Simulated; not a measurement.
CsCl built on the zincblende prototype, relaxed with r2SCAN, was run in a plane-wave code under altered settings. All numbers are computed, without spin polarisation but where a row says otherwise.

```xyz
2
Lattice="0.0000 3.9056 3.9056 3.9056 0.0000 3.9056 3.9056 3.9056 0.0000" Properties=species:S:1:pos:R:3 pbc="T T T"
Cs    0.0000    0.0000    0.0000
Cl    1.9528    1.9528    1.9528
```

The base run's other keys:
```yaml
kpoints:
  mp_grid: { grid: [4, 4, 4] }
hamiltonian:
  xc: hse06
scf:
  occupations: { method: fixed }
  n_extra_bands: 4
```

It takes 10 iterations with 2277 plane waves at 420 eV and 8 k points, and leaves a mean stress of -0.05 GPa. The gap over this mesh is 5.514 eV.

Outcomes, with energy and stress as changes against the base:
```tsv
setting	outcome	ΔF (meV/atom)	Δ mean stress (GPa)	gap on the mesh (eV)	iterations
PBE hybrid, exx coeff 0.5, unscreened	converged	–	-0.1	8.234	14
PBE hybrid, exx coeff 0.75, unscreened	converged	–	-0.2	10.253	15
PBE hybrid, exx coeff 1.5, omega 0.3 1/Å	refused	–	–	–	–
PBE hybrid, exx coeff 1.5, omega 0.1 1/Å	refused	–	–	–	–
scf.convergence.dr2_threshold: 0.0001	converged, warned	0.0	0.0	5.514	10
scf.mixing.ndim: 30	converged	0.0	0.0	5.514	10
```
A dash marks a value that wasn't obtained or can't be compared. Stress is positive in compression.

- PBE hybrid, exx coeff 0.5, unscreened. That is 50 % exact exchange, at all ranges, against HSE06's 25 % screened at 0.208 1/Å. The mean stress moves by -0.1 GPa and the gap on the mesh by +2.721 eV (to 8.234). Totals of different functionals aren't comparable.
- PBE hybrid, exx coeff 0.75, unscreened. That is 75 % exact exchange, at all ranges, against HSE06's 25 % screened at 0.208 1/Å. The mean stress moves by -0.2 GPa and the gap on the mesh by +4.740 eV (to 10.253). Totals of different functionals aren't comparable.
- PBE hybrid, exx coeff 1.5, omega 0.3 1/Å. It is rejected at once. Error: invalid value for `hamiltonian.xc.exx.coeff`: must be finite and in (0, 1]; got 1.5
- PBE hybrid, exx coeff 1.5, omega 0.1 1/Å. It is rejected at once. Error: invalid value for `hamiltonian.xc.exx.coeff`: must be finite and in (0, 1]; got 1.5
- scf.convergence.dr2_threshold: 0.0001. It converges in 10 iterations, as the base does. Even so loose a threshold leaves the results unchanged here, which can't be counted on. Warned: force scf threshold loose.

Within 1 meV an atom, 0.1 GPa and 0.005 eV of the base stay: scf.convergence.dr2_threshold: 0.0001; scf.mixing.ndim: 30.

Spin-orbit coupling is left out.

The meshes of the hybrids are coarse, so their gaps aren't converged to the digits shown.
